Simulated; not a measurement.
**From the elastic tensor of PrMg$_{2}$ to moduli and sound speeds**

Theory: DFT PBE, scalar-relativistic, plane waves, PAW, and for the lanthanide a 4f-in-core norm-conserving potential. Settings: 660 eV plane-wave cutoff, Γ-centred 6×6×6 mesh, Gaussian smearing of 0.10 eV. No spin polarisation.

Space group Fd-3m (No. 227), cubic, a = 8.708 Å. Around Pr lie 12 Mg at 3.61 Å and 4 Pr at 3.77 Å; Mg is surrounded by 6 Mg at 3.08 Å and 6 Pr at 3.61 Å.

The cell has the cubic Laves (C15) type, in a space group that the part of the Crystallography Open Database at hand lists for this formula; it was reached from a generator's guess. In a metal, frequencies and elastic constants depend on the k mesh and the smearing, soft modes and shear constants most.

Relaxed-ion constants (GPa, on the Cartesian axes of the calculation):
C11 = 56.0, C12 = 28.6, C13 = 28.6, C22 = 56.0, C23 = 28.6, C33 = 56.0, C44 = 24.5, C55 = 24.5, C66 = 24.5 GPa; the others vanish.

Density 3.813 g/cm³; 6 atoms in 165.08 Å³.

```json
{
  "Bulk modulus, Voigt / Reuss / Hill": "37.8 / 37.8 / 37.8 GPa",
  "Shear modulus, Voigt / Reuss / Hill": "20.2 / 18.6 / 19.4 GPa",
  "Young's modulus": "50 GPa",
  "Poisson ratio": "0.281",
  "Pugh ratio B/G": "1.94 (over 1.75, the rule of thumb for ductile)",
  "Universal anisotropy index": "0.42",
  "Longitudinal and transverse sound speeds": "4085 and 2256 m/s",
  "Debye temperature from the mean sound speed": "248 K"
}
```

The lanthanide is trivalent by construction, without f bands, f moments or other valences.

A run of the PBE elastic-constant calculation behind this (6 atoms in its input) needed 3.6 min of wall time on one thread of Arm Neoverse V2, with a peak memory of 0.76 GiB. Command: `dft run input.yaml --threads 1 --pin off --max-ram 2816MiB --backend cpu --events-out ev --progress --plain --runs-dir out`. The host was shared, and the program was a development build.
